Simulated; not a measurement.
Crystal: TiSe.

```
Ti Se
1.0
     3.40340    0.00000    0.00000
     0.00000    3.40340    0.00000
     0.00000    0.00000    3.40340
Ti Se
1 1
Direct
  0.00000 0.00000 0.00000
  0.50000 0.50000 0.50000
```

The cell comes from a database or a generator and needn't be the stable form of this composition.

```yaml
Program: an electronic-structure code
Task: relaxation of cell and atoms
Functional: PBE
Dispersion: D3(BJ)
Potentials_or_basis: built-in PAW
Cutoff: "420 eV (not typed: the program's choice for these potentials)"
k_mesh: 8 × 8 × 8
Occupations: fermi-dirac, width 0.05 eV
Spin: no spin polarisation
```

At the start: volume 19.71 Å³/atom.

Task: Where does the relaxation end?

Result: It ends after 6 steps and the volume is 15.63 Å³/atom (-20.7 %); space group Pm-3m (No. 221, to 0.05 Å).

Step by step:
```tsv
step	energy change (eV)	largest force (eV/Å)	volume (Å³)
1	0.0000	0.0000	39.42
2	-0.4909	0.0000	33.93
3	-0.5463	0.0000	29.91
4	-0.5716	0.0000	31.31
5	-0.5717	0.0000	31.25
6	-0.5704	0.0000	31.25
```

Final structure:
```xyz
2
Lattice="3.1498 0.0000 0.0000 0.0000 3.1498 0.0000 0.0000 0.0000 3.1498" Properties=species:S:1:pos:R:3 pbc="T T T"
Ti    0.0000    0.0000    0.0000
Se    1.5749    1.5749    1.5749
```

Caveat: the volume moved by over 15 %; the plane-wave basis is chosen anew once the cell has moved, so the energies of steps on either side of that aren't comparable; pairwise dispersion overbinds metals, which lowers pressure and volume.

Timing: the PBE+D3(BJ) cell relaxation behind this (2 atoms in its input) took 5.4 s on 2 threads of Arm Neoverse V2, with a peak memory of 0.33 GiB. Launch command: `dft run input.yaml --threads 2 --pin off --max-ram 5632MiB --backend cpu --events-out ev --progress --plain --runs-dir out`. The host was shared, so the time is rough. The program was a development build.
